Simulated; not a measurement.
**Si4Ge3: competing structures**

The calculation used DFT PBE, scalar-relativistic, plane waves, PAW. All cells share a 420 eV cutoff and Γ-centred k meshes spaced at most about 0.3 Å⁻¹ (about 0.25 or finer for metals, 2π included). No spin polarisation.

Formation energies are uncorrected and refer to the elements' standard structures at the same level.

Temperature and zero-point effects are left out. Only the structures computed here compete, so a lower one can exist. Kohn–Sham gaps at this level usually fall short of measured ones.

Invented guesses were relaxed alike, and ends that match in structure were merged. ΔE counts from the first row. Coordination counts Ge atoms around Si (those within 1.25 times the shortest such distance or 1.15 times the sum of covalent radii; a plus sign parts nearer from farther groups; the shortest distance is added where it is long for a bond; a slash parts the counts of unlike sites). The ends were matched against large subsets of the Crystallography Open Database and the Materials Project, so a missing match doesn't prove that a structure is unreported.

```json
{"#": "1", "reached from": "a cell proposed by chemical analogy", "type and space group": "R-3 (No. 148)", "atoms": "14", "Å³/atom": "21.7", "coordination": "Si 2/6+9 from 3.9 Å", "ΔE (meV/atom)": "0", "gap on mesh (eV)": "0.71", "in databases": "no match"}
{"#": "2", "reached from": "a cell proposed by chemical analogy", "type and space group": "R3 (No. 146)", "atoms": "14", "Å³/atom": "21.7", "coordination": "Si 3/4/12 from 3.9 Å", "ΔE (meV/atom)": "8", "gap on mesh (eV)": "0.66", "in databases": "no match"}
{"#": "3", "reached from": "Te4Pt3 type (R-3m)", "type and space group": "R-3m (No. 166)", "atoms": "7", "Å³/atom": "17.9", "coordination": "Si 3", "ΔE (meV/atom)": "297", "gap on mesh (eV)": "0.00", "in databases": "no match"}
```

The lowest: Space group R-3 (No. 148), trigonal, a = 10.440 Å, c = 9.673 Å. Around Si on a site of symmetry 1 lie 2 Si at 2.36–2.38 Å and 2 Ge at 2.42 Å; Si on a site of symmetry 3 is surrounded by 4 Si at 2.38 Å; around Ge lie 2 Si at 2.42 Å and 2 Ge at 2.48 Å. Its energy over the elements is +0.012 eV/atom. The formation energy is too near zero to say whether this cell lies below the elements. An observed structure of this formula, if there is one, may be missing.

```cif
data_structure
_symmetry_space_group_name_H-M 'P 1'
_symmetry_Int_Tables_number 1
_cell_length_a 6.8361
_cell_length_b 6.8361
_cell_length_c 6.8361
_cell_angle_alpha 99.571
_cell_angle_beta 99.571
_cell_angle_gamma 99.571
_cell_volume 304.39
loop_
_atom_site_label
_atom_site_type_symbol
_atom_site_fract_x
_atom_site_fract_y
_atom_site_fract_z
_atom_site_occupancy
Si1 Si 0.15358 0.01881 0.44062 1
Si2 Si 0.84642 0.98119 0.55937 1
Si3 Si 0.44062 0.15358 0.01881 1
Si4 Si 0.55937 0.84642 0.98119 1
Si5 Si 0.01881 0.44062 0.15358 1
Si6 Si 0.98119 0.55937 0.84642 1
Si7 Si 0.87673 0.87673 0.87673 1
Si8 Si 0.12327 0.12327 0.12327 1
Ge1 Ge 0.73813 0.30271 0.59507 1
Ge2 Ge 0.26187 0.69729 0.40493 1
Ge3 Ge 0.40493 0.26187 0.69729 1
Ge4 Ge 0.59507 0.73813 0.30271 1
Ge5 Ge 0.69729 0.40493 0.26187 1
Ge6 Ge 0.30271 0.59507 0.73813 1
```

The second: Space group R3 (No. 146), trigonal, a = 10.440 Å, c = 9.663 Å. Si on a site of symmetry 1 has 1 Si at 2.37 Å and 3 Ge at 2.42–2.43 Å; Si on a second site of symmetry 1 has 4 Ge at 2.42 Å; around Si on a site of symmetry 3 lie 4 Si at 2.37 Å; Ge on its first site has 4 Si at 2.42–2.43 Å; 2 more sites not described. Counting Ge atoms around Si, the first has Si 2/6+9 from 3.9 Å and the second has Si 3/4/12 from 3.9 Å. Cells relaxed within their symmetry can be saddle points. Some candidate types were left out of the draw beforehand, so a known form may be missing.
